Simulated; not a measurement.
Two free-standing sheets computed with an electronic-structure code: HfSi2N4 (MoSi2N4-type monolayer, relaxed with r2SCAN, a = 3.028 Å); ZrSi2N4 (MoSi2N4-type monolayer, relaxed with r2SCAN, a = 3.041 Å). Levels count from the vacuum; they are Kohn-Sham or hybrid levels of free sheets, without interface dipoles, strain from stacking or quasiparticle shifts. Computed values alone, no measurements; non-magnetic cells, some hypothetical.

```csv
level,HfSi2N4 valence top (eV),HfSi2N4 conduction bottom (eV),ZrSi2N4 valence top (eV),ZrSi2N4 conduction bottom (eV)
PBE,-6.21,-5.10,-6.30,-5.31
r2SCAN,-6.51,-5.00,-6.62,-5.25
HSE06,-7.05,-4.89,-7.16,-5.16
PBE0,-7.43,-4.55,-7.54,-4.83
```

Question: Work out the band offsets of the pair with HSE06.

Answer: Valence offset: -7.05 − (-7.16) = 0.11 eV, with HfSi2N4 on top. Conduction offset: |-4.89 − (-5.16)| = 0.27 eV, with ZrSi2N4 lower.

Question: Which type of alignment is that, and where do carriers collect?

Answer: Type II: holes collect in HfSi2N4 and electrons in ZrSi2N4, across an interlayer gap of -5.16 − (-7.05) = 1.89 eV. All levels in the table give this type.

Question: What is the lattice mismatch?

Answer: (3.041 − 3.028)/3.028 = +0.4 %, small enough for a commensurate stack with little strain.

Question: Do the edges of HfSi2N4 straddle the water redox levels at pH 0, −4.44 and −5.67 eV?

Answer: The conduction bottom, -4.89 eV, lies 0.45 eV below H⁺/H₂, and the valence top, -7.05 eV, 1.38 eV below O₂/H₂O: no.

Spin-orbit coupling is left out, which matters wherever the heavy atoms make up the band edges.

The meshes of the hybrids are coarse, so their gaps aren't converged to the digits shown.

Wall time of the runs with 7 atoms in the input: PBE band structure (2 runs), 5.6 to 6.8 s each; r2SCAN single point (2 runs), 12 s each; PBE relaxation (2 runs), 25 to 28 s each; r2SCAN relaxation (2 runs), 39 to 47 s each; HSE06 single point (2 runs), 95 to 99 s each; PBE0 single point (2 runs), 96 s to 1.7 min each. They ran on 4 threads of Arm Neoverse V1 or Arm Neoverse V2. The times give a sense of scale, and aren't a controlled comparison. The hosts were shared, and the program was a development build.
